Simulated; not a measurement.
## Settings compared: NaYSe₂

Launch command:

```bash
dft run input.yaml --threads 1 --pin off --max-ram 2560MiB --backend cpu --events-out ev --progress --plain --runs-dir out
```

input.yaml:

```yaml
crystal:
  lattice:
    - [4.090795, 0.0, 0.0]
    - [-2.045398, 3.542736, 0.0]
    - [-2.045398, 1.180912, 6.840368]
  atoms:
    - { symbol: "Y", position: [0.5, 0.5, 0.5] }
    - { symbol: Na, position: [0.0, 0.0, 0.0] }
    - { symbol: Se, position: [0.2426, 0.7574, 0.7278] }
    - { symbol: Se, position: [0.7574, 0.2426, 0.2722] }
  symmetry: { tolerance: 0.0003 }
kpoints:
  mp_grid: { grid: [5, 5, 5], shift: [0, 0, 0] }
magnetization:
  spin_polarized: false
scf:
  occupations: { method: fermi_dirac }
hamiltonian:
  pseudopotentials: { kind: paw }
  xc: r2scan
basis:
  ecutwfc: 500
output:
  forces: true
  stress: true
  eigenvalues: true
```

Origin of the cell: a known structure type with other elements, at an estimated volume, so it need not be a known compound.

The smearing width isn't typed, so it takes its default of 0.1 eV.

Output of this run (shortened):

```
SCF iter   1: F=—  HF=-16312.527694 eV  Δρ=6.54e-3  dr2=7.42e-2  dr2_τ=2.00e-2
SCF iter   2: F=—  HF=-16312.556335 eV  Δρ=2.70e-3  dr2=9.57e-3  dr2_τ=8.75e-4  defer=14
SCF iter   3: F=—  HF=-16312.555398 eV  Δρ=9.34e-4  dr2=7.14e-4  dr2_τ=5.95e-5  defer=14
SCF iter   4: F=—  HF=-16312.555547 eV  Δρ=3.54e-4  dr2=7.30e-5  dr2_τ=5.70e-6  defer=14
SCF iter   5: F=—  HF=-16312.555588 eV  Δρ=6.67e-5  dr2=3.82e-6  dr2_τ=3.00e-7  defer=14
SCF iter   6: F=—  HF=-16312.555590 eV  Δρ=1.30e-5  dr2=1.76e-7  dr2_τ=1.13e-8  defer=14
SCF iter   7: F=-16312.555590 eV  HF=-16312.555590 eV  Δρ=3.76e-6  dr2=1.35e-8  dr2_τ=4.94e-10
SCF 1 converged in 7 iterations: F = -16312.555590 eV  dr2 = 1.35e-8
SCF converged after 7 iterations
Free energy (F): -16312.555590 eV
Harris-Foulkes:  -16312.555590 eV  (|F-HF|=2.44e-9)
Internal energy: -16312.555588 eV  (E = F + TS)
E sigma→0 (E₀):  -16312.555589 eV
Entropy (-TS):   -0.000002 eV (-0.001 meV/atom)
Fermi energy:    7.974409 eV
--- Per-component energies (eV) ---
  E_band       = -1117.947923
  E_kinetic    = 668.203940
  E_local      = -6868.301849  (includes V_loc(G=0)·N_el)
  E_nonlocal   = -1027.674808
  E_hartree    = 3131.300102
  E_xc         = -405.824755
  E_vxc        = -494.345876  (∫ρ·V_xc dr)
  E_paw        = -6957.856152  (= ΣΔE_a)
  E_vpaw       = 314.225030  (= ΣTr[D̂ρ^β])
  E_aug_tail   = -0.000414  (compensation charges beyond the density's cutoff)
  E_vtau       = 27.342339  (kinetic-family band-sum trace: ∫τ·v_τ [+ j·A + Jᵃ·Aᵃ] dr)
  E_ewald      = -4848.691890
  E_core_change = -3.709761  (= ΣΔE_core)
  E_smearing   = -0.000002  (= −TS)
  Σ components = -16312.555590   (vs F -16312.555590, Δ=0.00e0)
--- Forces (eV/Å), atoms counted from 1 ---
  atom   1  Y      0.000000     0.000000     0.000000
  atom   2  Na     0.000000     0.000000     0.000000
  atom   3  Se    -0.000000    -0.000000     0.396556
  atom   4  Se     0.000000     0.000000    -0.396556
  max |Σ_I F_I| component: 2.31e-18 eV/Å
--- Stress (GPa, compression-positive) ---
        2.388656       0.000000      -0.000000
       -0.000000       2.388656      -0.000000
       -0.000000      -0.000000       2.436802
  P = ⅓ Tr σ = 2.4047 GPa (24.047 kbar)
```

The same input was run again with these changes:

1. `basis.xc_grid` default → 2; `basis.ecutwfc` 500 → "51.4 Ry"; `basis.ecutrho_ratio` default → 6
2. `scf.lower_state_search` default → standard
3. `scf.algorithm` default → direct_min
4. `kpoints.mp_grid.shift` [0, 0, 0] → [0.5, 0.5, 0.5]; `scf.mixing.preconditioner` default → resta; `hamiltonian.hubbard` default → { sites: [{ species: "Y", l: d, u_eff: 8.0 }], double_counting: fll }

```
 run        end  SCF iterations  P (GPa)  max force component (eV/Å)  gap on mesh (eV)  moment (μB)  ΔE(σ→0) (meV/atom)
base  converged               7     2.40                       0.397              2.38            –                   0
   1  converged               7     2.40                       0.396              2.38            –               -0.72
   2  converged               7     2.40                       0.397              2.38            –                0.00
   3  converged               7     2.40                       0.397              2.38            –                0.00
   4  converged               8     8.62                       1.202              4.66            –                   –
```

Energies are compared only where functional, datasets, charge and starting cell are the same.

Run 4: the k mesh keeps only part of the crystal's symmetry.

The base run took 8.7 s on 1 thread of Arm Neoverse V2, with other jobs on the host, peak memory 0.59 GiB, from the program's own first density.
